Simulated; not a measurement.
**Zr4BeNb3: competing structures**

Method: DFT PBE, scalar-relativistic, plane waves, PAW. Settings: cutoff 420 eV, Γ-centred meshes spaced at most about 0.3 Å⁻¹, and about 0.25 Å⁻¹ or finer for metals (2π included), Gaussian smearing. No spin polarisation.

Formation energies are uncorrected and refer to the elements' standard structures at the same level.

All energies are static (0 K, no zero-point motion). Only the structures computed here compete, so a lower one can exist.

Invented guesses were relaxed alike, and ends that match in structure were merged. ΔE counts from the first row. Coordination counts all near atoms (those within 1.25 times the shortest distance at each site; a plus sign parts nearer from farther groups; a slash parts the counts of unlike sites).

| # | reached from | type and space group | atoms | Å³/atom | coordination | ΔE (meV/atom) | gap on mesh (eV) |
| --- | --- | --- | --- | --- | --- | --- | --- |
| 1 | Al4Ni3Pt type (P4/mmm) | P4/mmm (No. 123) | 8 | 19.2 | Zr 8+6/9+5, Be 8+6, Nb 14/8+6 | 0 | 0.00 |
| 2 | Tl3VSe4 type (I-43m), changed on relaxing | Im-3m (No. 229) | 8 | 19.4 | Zr 8+6, Be 8+6, Nb 8+6 | 58 | 0.00 |
| 3 | random cell | R-3m (No. 166) | 8 | 19.7 | Zr 12, Be 12, Nb 12 | 163 | 0.00 |

The lowest: Space group P4/mmm (No. 123), tetragonal, a = 3.417 Å, c = 13.191 Å. Around Zr on its first site lie 4 Be at 2.83 Å, 1 Zr at 2.93 Å, 4 Nb at 2.94 Å and 5 Zr at 3.37–3.42 Å; Zr on its second site is surrounded by 8 Nb at 2.95–2.99 Å and 6 Zr at 3.37–3.51 Å; around Be lie 8 Zr at 2.83 Å, 2 Nb at 3.15 Å and 4 Be at 3.42 Å; around Nb on a site of symmetry 4mm lie 8 Zr at 2.94–2.95 Å, 1 Be at 3.15 Å and 5 Nb at 3.42–3.44 Å; around Nb on a site of symmetry 4/mmm lie 8 Zr at 2.99 Å and 6 Nb at 3.42–3.44 Å. Its energy over the elements is +0.09 eV/atom. The separate elements lie lower, so it is unstable against them. An observed structure of this formula, if there is one, may be missing.

```xyz
8
Lattice="3.4168 0.0000 0.0000 0.0000 3.4168 0.0000 0.0000 0.0000 13.1908" Properties=species:S:1:pos:R:3 pbc="T T T"
Zr    0.0000    0.0000   11.7234
Zr    0.0000    0.0000    1.4674
Zr    0.0000    0.0000    4.8406
Zr    0.0000    0.0000    8.3503
Be    1.7084    1.7084    0.0000
Nb    1.7084    1.7084    3.1513
Nb    1.7084    1.7084    6.5954
Nb    1.7084    1.7084   10.0396
```

The second: Space group Im-3m (No. 229), cubic, a = 6.774 Å. Zr is surrounded by 2 Be at 2.93 Å, 6 Nb at 2.93 Å and 6 Zr at 3.39 Å; Be is surrounded by 8 Zr at 2.93 Å and 6 Nb at 3.39 Å; around Nb lie 8 Zr at 2.93 Å, 2 Be at 3.39 Å and 4 Nb at 3.39 Å. Counting all near atoms, the first has Zr 8+6/9+5, Be 8+6, Nb 14/8+6 and the second has Zr 8+6, Be 8+6, Nb 8+6. Cells relaxed within their symmetry can be saddle points. Some types were kept out of the candidates beforehand, so the set may lack a known form.
